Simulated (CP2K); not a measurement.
# RuN in CP2K: the effect of functional

RuN:

```xyz
2
Lattice="3.1888 0.0000 0.0000 1.5944 2.7616 0.0000 1.5944 0.9205 2.6037" Properties=species:S:1:pos:R:3 pbc="T T T"
Ru    3.1888    1.8411    1.3018
N     0.0000    0.0000    0.0000
```

The cell comes from a database or a generator and needn't be the stable form of this composition.

Alike in all runs:

| Item | Value |
| --- | --- |
| Program | CP2K 2026.2 |
| Potentials or basis | POTENTIAL_UZH Ru GTH-PBE-q16, N GTH-PBE-q5; TZVP-MOLOPT-PBE-GTH basis |
| Density cutoff | 9184 eV |
| k mesh | 10 × 10 × 10 |
| Occupations | fermi-dirac, width 0.05 eV |
| Spin | no spin polarisation |

```tsv
functional	pressure (GPa)
LDA	-41.0
PBEsol	-36.9
RPBE	?
vdW-DF-cx	-34.9
HLE16	-67.8
M06-L	-25.6
```

Q: What does the run with functional RPBE give?

A: Pressure -24.7 GPa.

Caveats: the potentials were made for another functional, which shifts forces and pressure; the basis of atomic orbitals isn't converged, which shifts pressures, moduli and gaps; the pressure on the cell as given is tens of GPa (some runs); the potentials were made for a functional far from this one (some runs); the cell as given lies far from equilibrium (some runs).

Runs at the PBE level aren't shown here.

Wall times with 2 atoms in the input: LDA band structure, 64 s; RPBE single point, 64 s; PBEsol band structure, 65 s; vdW-DF-cx single point, 65 s; HLE16 single point, 1.8 min; M06-L band structure, 3.3 min. They ran on one thread of Arm Neoverse V2. Each time covers all that its run computed. The hosts were shared with other jobs, which can slow a run.
